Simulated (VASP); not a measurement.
Crystal: GeSe.

```
CELL_PARAMETERS angstrom
0.00000 2.78139 2.78139
2.78139 0.00000 2.78139
2.78139 2.78139 0.00000
ATOMIC_POSITIONS crystal
Ge 0.00000 0.00000 0.00000
Se 0.50000 0.50000 0.50000
```

The cell was built by a generator and needn't be a form met in nature.

Base run:

| Property | Result |
| --- | --- |
| Program | VASP 6.6.1 |
| Functional | PBEsol |
| Potentials or basis | VASP PAW PBE potentials, release 64 (Ge_d, Se) |
| Cutoff | 520 eV |
| k mesh | 10 × 10 × 10 |
| Occupations | gaussian, width 0.03 eV |
| Spin | no spin polarisation |

Its results: band gap on the k mesh 0.30 eV, direct; pressure -0.1 GPa.

**Question.** The run is repeated on the same cell with these changes: functional from PBEsol to LDA; potentials or basis from VASP PAW PBE potentials, release 64 (Ge_d, Se) to VASP PAW LDA potentials, release 64 (Ge_d, Se). What comes out?

**Answer.** Band gap on the k mesh 0.27 eV, direct; pressure -1.6 GPa.

Caveats: the PAW data sets were made with another functional, which shifts forces and pressure a little (some runs); the mesh misses the band edges, which the band path finds closer together (some runs).

Wall-clock times with 2 atoms in the input: LDA band structure, 34 s; PBEsol band structure, 37 s. They ran on one MPI rank of Intel Xeon 6975P-C (Granite Rapids). Launch command: `mpirun -np 1 vasp_std > vasp.out`. The times give a sense of scale, and aren't a controlled comparison. The hosts were shared with other jobs, which can slow a run.
